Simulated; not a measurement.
# Errors in the atomisation enthalpy at 298 K

8 molecules with oxygen; the atomisation enthalpy at 298 K in kJ/mol, computed less measured. Shapes, held fixed at every level: PBE0-D4/def2-TZVP. Flexible molecules stand in one conformer, not always the lowest. Thermal terms are harmonic and unscaled (PBE0-D4/def2-TZVP); the spin-orbit lowering of the free atoms is taken from their spectra. Programs: an electronic-structure code. Measured values: Active Thermochemical Tables, CRC Handbook of Chemistry and Physics, NIST-JANAF tables.

Levels: A = B3LYP-D4/def2-TZVPP; B = CCSD/def2-TZVPP; C = CCSD(T)/CBS estimate.

```csv
molecule,from tabulated heats,A,B,C
B(OH)O,1847,-17,-116,-19
HOCN (cyanic acid),1671,+2,-121,-8
C2H3O (acetyl radical),2347,+9,-113,-8
C3H3NO (oxazole),3542,+4,-214,-16
C2H6O (ethanol),3226,-6,-120,-1
C3H4O3 (ethylene carbonate),4279,-16,-227,-10
C3H6O2 (propionic acid),4413,-13,-200,-11
C3H8O2 (dimethoxymethane),4742,-3,-192,-1
```

Question: Which level does best on this set, which worst, and which err to one side?

Answer: 
```csv
level,kind,mean error,mean absolute error,worst case
B3LYP-D4/def2-TZVPP,global hybrid,-5.0,8.8,B(OH)O
CCSD/def2-TZVPP,coupled cluster or CI,-162.9,162.9,C3H4O3
CCSD(T)/CBS estimate,coupled cluster or CI,-9.2,9.2,B(OH)O
```

On this set B3LYP-D4/def2-TZVPP has the smallest mean absolute error and CCSD/def2-TZVPP the largest. CCSD/def2-TZVPP is too low in 8 of 8; CCSD(T)/CBS estimate is too low in 8 of 8. The CCSD(T) estimate runs low because cores are frozen (4 to 5 kJ/mol a carbon) and zero-point terms are unscaled, so a functional's lead of this size is partly cancellation. Heats of the atoms come from ATcT where it has them, that of boron, 570 kJ/mol, from recent work. The levels differ in basis as well as in method. The tabulated value of B(OH)O is in doubt (older tables, estimates, or at odds with other calculations) and kept here. Over the 7 molecules whose values aren't doubted the mean absolute errors are A 7.6; B 169.6; C 7.9. The smallest two are near a tie. Correlated wave functions converge slowly with the basis. CCSD also lacks the triples, which bind further. Open shells run unrestricted. The CBS estimate extrapolates MP2 from def2-TZVPP and def2-QZVPP and adds CCSD(T) − MP2 in the triple-zeta set, cores frozen. The set is small.

Wall time of the runs with 4 to 13 atoms in the input, where recorded: B3LYP-D4/def2-TZVPP single point (8 runs), 0.75 to 3.9 s each; CCSD(T)/def2-TZVPP single point (8 runs), 2.3 s to 3.2 min each; PBE0-D4/def2-TZVP vibrational analysis (8 runs), 11 s to 2.2 min each. They ran on 2 to 4 threads of various AMD EPYC and Arm Neoverse processors (where recorded). Launch command of the longest: `dft run in.yaml --threads 4 --pin off --events-out ev --progress --plain --max-ram 10444MiB`. Each time covers all that its run computed. Some hosts were shared, so the times are rough. The program was a development build.
